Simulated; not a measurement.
The calculation used DFT PBE, scalar-relativistic, plane waves, PAW. All cells share a 420 eV cutoff and Γ-centred k meshes spaced at most about 0.3 Å⁻¹ (about 0.25 or finer for metals, 2π included). No spin polarisation.

All energies are static (0 K, no zero-point motion).

Compare these two cells of In2SbSe3, each relaxed at this level.

A.

```
In Sb Se
1.0
     3.86751    2.23291    3.42042
    -3.86751    2.23291    3.42042
     0.00000   -4.46582    3.42042
In Sb Se
2 1 3
Direct
  0.84953 0.84953 0.84953
  0.15047 0.15047 0.15047
  0.50000 0.50000 0.50000
  0.50000 0.00000 0.50000
  0.50000 0.50000 0.00000
  0.00000 0.50000 0.50000
```

B.

```
In Sb Se
1.0
     3.04106    1.75576    4.99768
    -3.04106    1.75576    4.99768
     0.00000   -3.51151    4.99768
In Sb Se
2 1 3
Direct
  0.61555 0.61555 0.61555
  0.38444 0.38444 0.38444
  0.00000 0.00000 0.00000
  0.00000 0.50000 0.00000
  0.50000 0.00000 0.00000
  0.00000 0.00000 0.50000
```

Problem. Which form is favoured at zero pressure, and by what margin per atom?

Solution. A is lower, by 0.33 eV/atom. A has space group R-3m (No. 166), 29.5 Å³/atom and no gap on its mesh; B has space group R-3m (No. 166), 26.7 Å³/atom and no gap. The shortest distance is 2.81 Å (Sb–Se) in A and 3.04 Å (Se–Se) in B. The lower one is the more open, so pressure narrows the difference. In A, In is surrounded by 3 Se at 2.92 Å and 1 In at 3.09 Å; around Sb lie 6 Se at 2.81 Å; around Se lie 2 Sb at 2.81 Å and 2 In at 2.92 Å. In B, around In lie 1 In at 3.47 Å, 9 Se at 3.50–3.71 Å, 3 Sb at 3.59 Å and 3 In at 3.83 Å; Sb is surrounded by 6 Se at 3.05 Å and 6 In at 3.59 Å; around Se lie 4 Se at 3.04 Å, 2 Sb at 3.05 Å and 6 In at 3.50–3.71 Å. Both come from invented guesses. The lowest form computed isn't among them: it has space group Pmc2_1 (No. 26), 28.2 Å³/atom and lies 147 meV/atom below the best shown.

These runs have no spin–orbit coupling, which can matter for Sb. In R-3m at 29.5 Å³/atom, R-3m at 26.7 Å³/atom an odd number of electrons in the primitive cell allows no gap without spin; a larger cell or a magnetic state could open one. Cells relaxed within their symmetry can be saddle points. Some types were kept out of the candidates beforehand, so the set may lack a known form.
